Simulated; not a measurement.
# CdGeAs2: how the settings move a single-point run

Aim: see which settings change the result for CdGeAs2, by how much, and at what cost. The cell is built on a prototype (ordering on zincblende) and needn't be the phase found in nature.

Program: an electronic-structure code. Level of theory: reference: DFT, r2SCAN, plane waves, PAW. These are calculated values, not measurements.

### 1 Starting point

It takes space group R3m (No. 160, trigonal). The conventional cell has a = 4.186 Å, b = 4.186 Å, c = 20.552 Å, α = 90.00°, β = 90.00°, γ = 120.00°. Cd (site symmetry 3m) has 4 As at 2.56 to 2.69 Å in its first shell of neighbours. Ge (site symmetry 3m) has 4 As at 2.37 to 2.60 Å in its first shell of neighbours. As (site symmetry 3m) is surrounded by 1 Ge at 2.37 Å and 3 Cd at 2.56 Å. As (site symmetry 3m) is surrounded by 3 Ge at 2.60 Å and 1 Cd at 2.69 Å.

As a file:

```xyz
4
Lattice="2.0932 1.2085 6.8507 -2.0932 1.2085 6.8507 0.0000 -2.4170 6.8507" Properties=species:S:1:pos:R:3 pbc="T T T"
Cd    2.0932    1.2085    6.9420
Ge    0.0000    0.0000   10.1486
As    0.0000    0.0000    7.7770
As    0.0000    0.0000   17.9491
```

### 2 Baseline

The input, input.yaml:

```yaml
crystal:
  lattice:
    - [2.0931546039, 1.208483374, 6.8506798511]
    - [-2.0931546039, 1.208483374, 6.8506798511]
    - [0.0, -2.416966748, 6.8506798511]
  atoms:
    - { symbol: Cd, position: [1.0044413999, 0.0044413999, 0.0044413999] }
    - { symbol: Ge, position: [0.4938003046, 0.4938003046, 0.4938003046] }
    - { symbol: As, position: [0.3784075677, 0.3784075677, 0.3784075677] }
    - { symbol: As, position: [0.8733507278, 0.8733507278, 0.8733507278] }
kpoints:
  mp_grid: { grid: [6, 6, 6] }
hamiltonian:
  xc: r2scan
scf:
  occupations: { method: fermi_dirac, width: 0.02 }
  n_extra_bands: 5
output:
  forces: true
  stress: true
  eigenvalues: true
```

The run is started by

```bash
> dft run input.yaml --threads 4 --pin off --max-ram 3686MiB --backend cpu --events-out ev --progress --plain --runs-dir out
```

The main lines of its log:

```text
[...]
Basis set: ecut = 500 eV, 2701 PW (Γ), FFT grids on a1−a3, a2−a3, a3, exchange–correlation on 128×128×216 points (64 copies of the dense FFT grid, shifted against one another)
[...]
k-points: 32 of 216 (time reversal used)
[...]
SCF iter   1: F=—  HF=-22300.328542 eV  |F-HF|=—  |Δ(HF+E_count)|=         —  Δρ=5.94e-3  dr2=6.79e-2  dr2_τ=1.47e-2  ethr=1.77e-3  ⟨swp⟩=6.2  Hψ=4260  notcnv=0
preconditioner: auto → LDOS  [metal: Δε(μ)=0.047 eV  Ē_g=10.171 eV  σ=0.020 eV  W_gap=0.45  n_scr=28 (ndim 8)  ℏωp=18.6 eV  f_vac=0.134  D(μ)=2.26/eV (n_scr^D=16)  β→1.0]
SCF iter   2: F=—  HF=-22300.340144 eV  |F-HF|=—  |Δ(HF+E_count)|=   1.16e-2  Δρ=2.66e-3  dr2=9.76e-3  dr2_τ=2.40e-4  ethr=1.06e-4  ⟨swp⟩=3.0  Hψ=2582  notcnv=0  defer=18
[...]
SCF iter   7: F=—  HF=-22300.331462 eV  |F-HF|=—  |Δ(HF+E_count)|=   5.55e-8  Δρ=1.00e-5  dr2=1.03e-7  dr2_τ=6.78e-9  ethr=1.56e-10  ⟨swp⟩=8.6  Hψ=4958  notcnv=0
SCF iter   8: F=-22300.331462 eV  HF=-22300.331462 eV  |F-HF|=5.68e-9  |Δ(HF+E_count)|=   4.82e-8  Δρ=2.85e-6  dr2=4.70e-9  dr2_τ=4.05e-10  ethr=1.56e-10  ⟨swp⟩=4.2  Hψ=3752  notcnv=0
[...]
SCF converged after 8 iterations
Free energy (F): -22300.331462 eV
[...]
E sigma→0 (E₀):  -22300.330406 eV
[...]
Fermi energy:    8.256865 eV
[...]
  P = ⅓ Tr σ = -0.0041 GPa (-0.041 kbar)
[...]
```

Wall time 15 s (4 threads of Arm Neoverse N1, shared host); peak memory 0.63 GiB.

### 3 Changing settings: ecutwfc 200

input.yaml: that of step 2 with these lines changed.

```diff
@@ -21 +21,3 @@
   eigenvalues: true
+basis:
+  ecutwfc: 200
```

The run is started by

```bash
> dft run input.yaml --threads 4 --pin off --max-ram 3686MiB --backend cpu --events-out ev --progress --plain --runs-dir out
```

Standard output (excerpt; [...] marks lines left out):

```text
Warning: basis.ecutwfc = 200 eV is below the records' recommended 500 eV, and the density's cutoff is lower with it unless basis.ecutrho_ratio is high enough to keep the records' density cutoff: compare with a run at a higher cutoff
Warning: RAYON_NUM_THREADS=4 ignored (pool sized by the plan → 4); use --threads N
[...]
scf.n_extra_bands = 5 over 32 filled bands (N_el = 64.0): the run solves 37 bands
[...]
Pseudopotentials: kind: paw
Pseudopotential: Cd, paw, valence charge 20, recommended cutoff 500 eV (meta_gga), Cd.paw
Pseudopotential: Ge, paw, valence charge 14, recommended cutoff 500 eV (meta_gga), Ge.paw
Pseudopotential: As, paw, valence charge 15, recommended cutoff 500 eV (meta_gga), As.paw
Functional definition: r2SCAN
[...]
Crystal: 4 atoms, lattice volume = 103.975 Å³
Basis set: ecut = 200 eV, 669 PW (Γ), FFT grids on a1−a3, a2−a3, a3, exchange–correlation on 80×80×144 points (64 copies of the dense FFT grid, shifted against one another)
Bands: 37, of which v1, the nominal top of the filled ones, is band 32 counted from 1 (31 counted from 0)
Symmetry: 6 space group operations
Space group: R3m (ITA 160), of the structure as read, at distance tolerance 4.7e-5 Å
k-points: 32 of 216 (time reversal used)
[...]
SCF iter   1: F=—  HF=-22272.949199 eV  |F-HF|=—  |Δ(HF+E_count)|=         —  Δρ=7.82e-2  dr2=2.96e0  dr2_τ=4.95e-1  ethr=1.77e-3  ⟨swp⟩=6.0  Hψ=3830  notcnv=0
[...]
SCF iter   9: F=-22268.287615 eV  HF=-22268.287615 eV  |F-HF|=2.91e-11  |Δ(HF+E_count)|=   9.41e-9  Δρ=1.39e-6  dr2=1.92e-9  dr2_τ=9.00e-11  ethr=8.00e-11  ⟨swp⟩=2.0  Hψ=3795  notcnv=0
[...]
SCF converged after 9 iterations
Free energy (F): -22268.287615 eV
[...]
E sigma→0 (E₀):  -22268.286836 eV
Entropy (-TS):   -0.001558 eV (-0.390 meV/atom)
Fermi energy:    8.115847 eV
[...]
--- Forces (eV/Å), atoms counted from 1 ---
  atom   1  Cd     0.00000000     0.00000000    -0.03618200
  atom   2  Ge    -0.00000000     0.00000000    -0.20751848
  atom   3  As     0.00000000     0.00000000     0.13555985
  atom   4  As     0.00000000     0.00000000     0.10761829
[...]
--- Stress (GPa, compression-positive) ---
        0.025807       0.000000       0.000000
        0.000000       0.025807      -0.000000
        0.000000      -0.000000      -0.112751
  P = ⅓ Tr σ = -0.0204 GPa (-0.204 kbar)
--- Band table (eV; the first three rows and the last of 32) ---
[...]
```

Wall time 4.9 s (4 threads of Arm Neoverse N1, shared host); peak memory 0.39 GiB.

Changing the cutoff moves the energy by +8.01 eV/atom, and the largest force goes from 0.00 to 0.21 eV/Å. The lower cutoff gives the higher energy: the smaller basis describes the state less well. The log warns that the cutoff is under what these potentials recommend, so the shift is basis error. Cost: 9 SCF cycles against 8, 4.9 s against 15 s.

### 4 Variant: xc pbesol

input.yaml: that of step 2 with these lines changed.

```diff
@@ -13,3 +13,3 @@
 hamiltonian:
-  xc: r2scan
+  xc: pbesol
 scf:
```

The run is started by

```bash
> dft run input.yaml --threads 4 --pin off --max-ram 3686MiB --backend cpu --events-out ev --progress --plain --runs-dir out
```

Standard output (excerpt; [...] marks lines left out):

```text
Warning: RAYON_NUM_THREADS=4 ignored (pool sized by the plan → 4); use --threads N
[...]
scf.n_extra_bands = 5 over 32 filled bands (N_el = 64.0): the run solves 37 bands
[...]
Pseudopotentials: kind: paw
Pseudopotential: Cd, paw, valence charge 20, recommended cutoff 420 eV (normal), Cd.paw
Pseudopotential: Ge, paw, valence charge 14, recommended cutoff 420 eV (normal), Ge.paw
Pseudopotential: As, paw, valence charge 15, recommended cutoff 420 eV (normal), As.paw
Functional definition: PBEsol
[...]
Crystal: 4 atoms, lattice volume = 103.975 Å³
Basis set: ecut = 420 eV, 1973 PW (Γ), FFT grids on a1−a3, a2−a3, a3, exchange–correlation on 60×60×100 points (8 copies of the dense FFT grid, shifted against one another)
Bands: 37, of which v1, the nominal top of the filled ones, is band 32 counted from 1 (31 counted from 0)
Symmetry: 6 space group operations
[...]
SCF iter   1: F=—  HF=-22063.395870 eV  |F-HF|=—  |Δ(HF+E_count)|=         —  Δρ=3.77e-3  dr2=2.20e-2  ethr=1.77e-3  ⟨swp⟩=6.1  Hψ=4253  notcnv=0
[...]
SCF iter   7: F=-22063.389847 eV  HF=-22063.389847 eV  |F-HF|=5.36e-8  |Δ(HF+E_count)|=   3.98e-7  Δρ=8.36e-6  dr2=9.47e-8  ethr=1.56e-10  ⟨swp⟩=7.0  Hψ=4736  notcnv=0
[...]
SCF converged after 7 iterations
Free energy (F): -22063.389847 eV
[...]
E sigma→0 (E₀):  -22063.389020 eV
Entropy (-TS):   -0.001654 eV (-0.413 meV/atom)
Fermi energy:    8.237851 eV
[...]
--- Forces (eV/Å), atoms counted from 1 ---
  atom   1  Cd    -0.00000000     0.00000000    -0.03352419
  atom   2  Ge     0.00000000     0.00000000     0.18166542
  atom   3  As     0.00000000    -0.00000000    -0.22817506
  atom   4  As     0.00000000     0.00000000     0.07988287
[...]
--- Stress (GPa, compression-positive) ---
       -0.921946       0.000000       0.000000
        0.000000      -0.921946      -0.000000
        0.000000      -0.000000      -0.491627
  P = ⅓ Tr σ = -0.7785 GPa (-7.785 kbar)
--- Band table (eV; the first three rows and the last of 32) ---
[...]
```

Wall time 4.9 s (4 threads of Arm Neoverse N1, shared host); peak memory 0.44 GiB.

A change of functional puts the total energy on another scale; the pressure goes from 0.0 to -0.8 GPa and the largest force goes from 0.00 to 0.23 eV/Å. At this fixed cell a lower pressure means that this functional prefers a smaller volume than the reference. Cost: 7 SCF cycles against 8, 4.9 s against 15 s.

### 5 Changed: occupations.method methfessel_paxton, occupations.width 0.001

input.yaml: that of step 2 with these lines changed.

```diff
@@ -15,3 +15,3 @@
 scf:
-  occupations: { method: fermi_dirac, width: 0.02 }
+  occupations: { method: methfessel_paxton, width: 0.001 }
   n_extra_bands: 5
```

The run is started by

```bash
> dft run input.yaml --threads 4 --pin off --max-ram 3686MiB --backend cpu --events-out ev --progress --plain --runs-dir out
```

Standard output (excerpt; [...] marks lines left out):

```text
Warning: RAYON_NUM_THREADS=4 ignored (pool sized by the plan → 4); use --threads N
[...]
scf.n_extra_bands = 5 over 32 filled bands (N_el = 64.0): the run solves 37 bands
[...]
Pseudopotentials: kind: paw
Pseudopotential: Cd, paw, valence charge 20, recommended cutoff 500 eV (meta_gga), Cd.paw
Pseudopotential: Ge, paw, valence charge 14, recommended cutoff 500 eV (meta_gga), Ge.paw
Pseudopotential: As, paw, valence charge 15, recommended cutoff 500 eV (meta_gga), As.paw
Functional definition: r2SCAN
[...]
Crystal: 4 atoms, lattice volume = 103.975 Å³
Basis set: ecut = 500 eV, 2701 PW (Γ), FFT grids on a1−a3, a2−a3, a3, exchange–correlation on 128×128×216 points (64 copies of the dense FFT grid, shifted against one another)
Bands: 37, of which v1, the nominal top of the filled ones, is band 32 counted from 1 (31 counted from 0)
Symmetry: 6 space group operations
[...]
SCF converged after 18 iterations
Stability not checked: this state was not tested for a lower state beside it, because cold or Methfessel-Paxton smearing, or corrected tetrahedra, fill the levels in a way that the test cannot read (fill_not_monotonic; see scf.lower_state_search)
Free energy (F): -22300.330210 eV
[...]
E sigma→0 (E₀):  -22300.330209 eV
Entropy (-TS):   -0.000004 eV (-0.001 meV/atom)
Fermi energy:    8.265612 eV
[...]
--- Forces (eV/Å), atoms counted from 1 ---
  atom   1  Cd    -0.00000000     0.00000000    -0.01462550
  atom   2  Ge     0.00000000    -0.00000000     0.02208009
  atom   3  As     0.00000000    -0.00000000    -0.00485000
  atom   4  As     0.00000000     0.00000000    -0.00260545
[...]
--- Stress (GPa, compression-positive) ---
        0.021784       0.000000       0.000000
        0.000000       0.021784      -0.000000
        0.000000      -0.000000       0.007278
  P = ⅓ Tr σ = 0.0169 GPa (0.169 kbar)
--- Band table (eV; the first three rows and the last of 32) ---
[...]
```

Run time: 24 s. Hardware: 4 threads of Arm Neoverse N1, shared host; peak memory 0.63 GiB.

Changing the smearing hardly moves the energy: 0.0 meV/atom. Cost: 18 SCF cycles against 8, 24 s against 15 s.

### 6 Variant: mp_grid.grid [2, 2, 2]

input.yaml: that of step 2 with these lines changed.

```diff
@@ -11,3 +11,3 @@
 kpoints:
-  mp_grid: { grid: [6, 6, 6] }
+  mp_grid: { grid: [2, 2, 2] }
 hamiltonian:
```

The run is started by

```bash
> dft run input.yaml --threads 4 --pin off --max-ram 3686MiB --backend cpu --events-out ev --progress --plain --runs-dir out
```

Standard output (excerpt; [...] marks lines left out):

```text
Warning: RAYON_NUM_THREADS=4 ignored (pool sized by the plan → 4); use --threads N
[...]
scf.n_extra_bands = 5 over 32 filled bands (N_el = 64.0): the run solves 37 bands
[...]
Pseudopotentials: kind: paw
Pseudopotential: Cd, paw, valence charge 20, recommended cutoff 500 eV (meta_gga), Cd.paw
Pseudopotential: Ge, paw, valence charge 14, recommended cutoff 500 eV (meta_gga), Ge.paw
Pseudopotential: As, paw, valence charge 15, recommended cutoff 500 eV (meta_gga), As.paw
Functional definition: r2SCAN
[...]
Crystal: 4 atoms, lattice volume = 103.975 Å³
Basis set: ecut = 500 eV, 2701 PW (Γ), FFT grids on a1−a3, a2−a3, a3, exchange–correlation on 128×128×216 points (64 copies of the dense FFT grid, shifted against one another)
Bands: 37, of which v1, the nominal top of the filled ones, is band 32 counted from 1 (31 counted from 0)
Symmetry: 6 space group operations
[...]
k-points: 4 of 8
[...]
SCF iter   1: F=—  HF=-22299.052890 eV  |F-HF|=—  |Δ(HF+E_count)|=         —  Δρ=1.64e-2  dr2=1.92e0  dr2_τ=2.08e-2  ethr=1.77e-3  ⟨swp⟩=6.2  Hψ=532  notcnv=0
[...]
SCF iter  10: F=-22298.898422 eV  HF=-22298.898422 eV  |F-HF|=1.50e-9  |Δ(HF+E_count)|=   1.10e-7  Δρ=3.88e-6  dr2=1.87e-8  dr2_τ=4.37e-10  ethr=1.56e-10  ⟨swp⟩=6.0  Hψ=516  notcnv=0
[...]
SCF converged after 10 iterations
Free energy (F): -22298.898422 eV
[...]
E sigma→0 (E₀):  -22298.898397 eV
Entropy (-TS):   -0.000051 eV (-0.013 meV/atom)
Fermi energy:    8.206707 eV
[...]
--- Forces (eV/Å), atoms counted from 1 ---
  atom   1  Cd     0.00000000    -0.00000000    -0.49009891
  atom   2  Ge    -0.00000000     0.00000000     1.08619301
  atom   3  As     0.00000000     0.00000000     0.53139197
  atom   4  As     0.00000000    -0.00000000    -1.12748680
[...]
--- Stress (GPa, compression-positive) ---
        5.795127       0.000000       0.000000
        0.000000       5.795127      -0.000000
        0.000000      -0.000000      -1.471239
  P = ⅓ Tr σ = 3.3730 GPa (33.730 kbar)
--- Band table (eV) ---
[...]
```

Run time: 4 s. Hardware: 4 threads of Arm Neoverse N1, shared host; peak memory 0.59 GiB.

Changing the k-point mesh moves the energy by +358.3 meV/atom, and the pressure goes from 0.0 to 3.4 GPa and the largest force goes from 0.00 to 1.13 eV/Å. The energy is not variational in the mesh, so the sign tells nothing. Cost: 10 SCF cycles against 8, 4 s against 15 s.

### 7 Changed: n_extra_bands 1

input.yaml: that of step 2 with these lines changed.

```diff
@@ -16,3 +16,3 @@
   occupations: { method: fermi_dirac, width: 0.02 }
-  n_extra_bands: 5
+  n_extra_bands: 1
 output:
```

The run is started by

```bash
> dft run input.yaml --threads 4 --pin off --max-ram 3686MiB --backend cpu --events-out ev --progress --plain --runs-dir out
```

Standard output (excerpt; [...] marks lines left out):

```text
Warning: RAYON_NUM_THREADS=4 ignored (pool sized by the plan → 4); use --threads N
[...]
scf.n_extra_bands = 1 over 32 filled bands (N_el = 64.0): the run solves 33 bands
[...]
Pseudopotentials: kind: paw
Pseudopotential: Cd, paw, valence charge 20, recommended cutoff 500 eV (meta_gga), Cd.paw
Pseudopotential: Ge, paw, valence charge 14, recommended cutoff 500 eV (meta_gga), Ge.paw
Pseudopotential: As, paw, valence charge 15, recommended cutoff 500 eV (meta_gga), As.paw
Functional definition: r2SCAN
[...]
Crystal: 4 atoms, lattice volume = 103.975 Å³
Basis set: ecut = 500 eV, 2701 PW (Γ), FFT grids on a1−a3, a2−a3, a3, exchange–correlation on 128×128×216 points (64 copies of the dense FFT grid, shifted against one another)
Bands: 33, of which v1, the nominal top of the filled ones, is band 32 counted from 1 (31 counted from 0)
Symmetry: 6 space group operations
[...]
SCF iter   1: F=—  HF=-22300.328520 eV  |F-HF|=—  |Δ(HF+E_count)|=         —  Δρ=5.93e-3  dr2=6.83e-2  dr2_τ=1.47e-2  ethr=1.77e-3  ⟨swp⟩=6.2  Hψ=3861  notcnv=0
[...]
SCF iter   7: F=-22300.331462 eV  HF=-22300.331462 eV  |F-HF|=1.20e-10  |Δ(HF+E_count)|=   5.33e-8  Δρ=9.96e-6  dr2=9.93e-8  dr2_τ=6.93e-9  ethr=1.56e-10  ⟨swp⟩=5.8  Hψ=4616  notcnv=0
[...]
SCF converged after 7 iterations
Free energy (F): -22300.331462 eV
[...]
E sigma→0 (E₀):  -22300.330405 eV
Entropy (-TS):   -0.002113 eV (-0.528 meV/atom)
Fermi energy:    8.256810 eV
[...]
--- Forces (eV/Å), atoms counted from 1 ---
  atom   1  Cd    -0.00000000     0.00000000     0.00039672
  atom   2  Ge     0.00000000     0.00000000    -0.00246925
  atom   3  As     0.00000000    -0.00000000    -0.00207846
  atom   4  As     0.00000000     0.00000000     0.00421029
[...]
--- Stress (GPa, compression-positive) ---
       -0.007093       0.000000       0.000000
        0.000000      -0.007093      -0.000000
        0.000000      -0.000000       0.001869
  P = ⅓ Tr σ = -0.0041 GPa (-0.041 kbar)
--- Band table (eV; the first three rows and the last of 32) ---
[...]
```

Wall time 14 s (4 threads of Arm Neoverse N1, shared host); peak memory 0.63 GiB.

With the changed band count the energy agrees within 0.5 meV/atom. Cost: 7 SCF cycles against 8.

### 8 Variant: mp_grid.shift [0.5, 0.5, 0.5]

input.yaml: that of step 2 with these lines changed.

```diff
@@ -11,3 +11,3 @@
 kpoints:
-  mp_grid: { grid: [6, 6, 6] }
+  mp_grid: { grid: [6, 6, 6], shift: [0.5, 0.5, 0.5] }
 hamiltonian:
```

The run is started by

```bash
> dft run input.yaml --threads 4 --pin off --max-ram 3686MiB --backend cpu --events-out ev --progress --plain --runs-dir out
```

Standard output (excerpt; [...] marks lines left out):

```text
Warning: RAYON_NUM_THREADS=4 ignored (pool sized by the plan → 4); use --threads N
[...]
scf.n_extra_bands = 5 over 32 filled bands (N_el = 64.0): the run solves 37 bands
[...]
Pseudopotentials: kind: paw
Pseudopotential: Cd, paw, valence charge 20, recommended cutoff 500 eV (meta_gga), Cd.paw
Pseudopotential: Ge, paw, valence charge 14, recommended cutoff 500 eV (meta_gga), Ge.paw
Pseudopotential: As, paw, valence charge 15, recommended cutoff 500 eV (meta_gga), As.paw
Functional definition: r2SCAN
[...]
Crystal: 4 atoms, lattice volume = 103.975 Å³
Basis set: ecut = 500 eV, 2701 PW (Γ), FFT grids on a1−a3, a2−a3, a3, exchange–correlation on 128×128×216 points (64 copies of the dense FFT grid, shifted against one another)
Bands: 37, of which v1, the nominal top of the filled ones, is band 32 counted from 1 (31 counted from 0)
Symmetry: 6 space group operations
[...]
SCF iter   1: F=—  HF=-22300.326504 eV  |F-HF|=—  |Δ(HF+E_count)|=         —  Δρ=6.18e-3  dr2=8.08e-2  dr2_τ=1.49e-2  ethr=1.77e-3  ⟨swp⟩=6.1  Hψ=3729  notcnv=0
[...]
SCF iter   7: F=-22300.326840 eV  HF=-22300.326840 eV  |F-HF|=1.19e-8  |Δ(HF+E_count)|=   9.47e-8  Δρ=5.74e-6  dr2=2.76e-8  dr2_τ=2.23e-9  ethr=1.56e-10  ⟨swp⟩=8.1  Hψ=3946  notcnv=0
[...]
SCF converged after 7 iterations
Free energy (F): -22300.326840 eV
[...]
E sigma→0 (E₀):  -22300.325473 eV
Entropy (-TS):   -0.002734 eV (-0.684 meV/atom)
Fermi energy:    8.259385 eV
[...]
--- Forces (eV/Å), atoms counted from 1 ---
  atom   1  Cd    -0.00000000     0.00000000     0.01471447
  atom   2  Ge     0.00000000    -0.00000000    -0.05180036
  atom   3  As     0.00000000    -0.00000000     0.01903543
  atom   4  As     0.00000000     0.00000000     0.01805606
[...]
--- Stress (GPa, compression-positive) ---
       -0.131989       0.000000       0.000000
        0.000000      -0.131989      -0.000000
        0.000000      -0.000000      -0.058419
  P = ⅓ Tr σ = -0.1075 GPa (-1.075 kbar)
--- Band table (eV; the first three rows and the last of 28) ---
[...]
```

Run time: 12 s. Hardware: 4 threads of Arm Neoverse N1, shared host; peak memory 0.63 GiB.

Changing the k-point mesh moves the energy by +1.2 meV/atom, and the largest force goes from 0.00 to 0.05 eV/Å. Sampling errors of the energy have no fixed sign.

### 9 All runs together

```csv
run,ending,energy change,pressure (GPa),gap (eV),force (eV/Å),cycles,time
reference,converged,0,0.0,0.00,0.00,8,15 s
1: ecutwfc 200,converged,+8.01 eV/atom,0.0,0.00,0.21,9,4.9 s
2: xc pbesol,converged,not comparable,-0.8,0.00,0.23,7,4.9 s
"3: occupations.method methfessel_paxton, occupations.width 0.001",converged,0.0 meV/atom (σ→0),0.0,0.00,0.02,18,24 s
"4: mp_grid.grid [2, 2, 2]",converged,+358.3 meV/atom,3.4,0.00,1.13,10,4 s
5: n_extra_bands 1,converged,0.0 meV/atom,0.0,0.00,0.00,7,14 s
"6: mp_grid.shift [0.5, 0.5, 0.5]",converged,+1.2 meV/atom,-0.1,0.00,0.05,7,12 s
```

Residual by cycle in the longest SCF loop of each run; runs are numbered as in the table. The quantity is the density residual dr2, in eV.

```csv
cycle,reference,run 1,run 2,run 3,run 4,run 5,run 6
1,0.0679,2.96,0.022,0.0618,1.92,0.0683,0.0808
3,0.00217,0.195,8.6e-4,0.0306,0.0587,0.00212,0.00142
4,3.6e-4,0.0235,4.9e-5,0.0259,0.00605,3.6e-4,1.3e-4
6,9.4e-7,1.3e-4,5.1e-7,0.00108,1.9e-4,9.0e-7,3.8e-7
7,1.0e-7,1.1e-5,9.5e-8,8.8e-4,1.4e-5,9.9e-8,2.8e-8
9,-,1.9e-9,-,2.5e-4,1.6e-7,-,-
10,-,-,-,3.9e-5,1.9e-8,-,-
12,-,-,-,7.8e-6,-,-,-
13,-,-,-,4.3e-6,-,-,-
15,-,-,-,2.5e-6,-,-,-
16,-,-,-,1.3e-6,-,-,-
18,-,-,-,8.7e-9,-,-,-
```

**Reading.** Semilocal functionals close small gaps, so the missing gap need not be the real solid's. Run 1 ran under the cutoff that the potentials recommend, as the log warns, so basis error is mixed into its values, and swamps them where the cutoff is far short. Of the variants the dearest is «occupations.method methfessel_paxton, occupations.width 0.001» (24 s), the cheapest «mp_grid.grid [2, 2, 2]» (4 s), on a shared host.
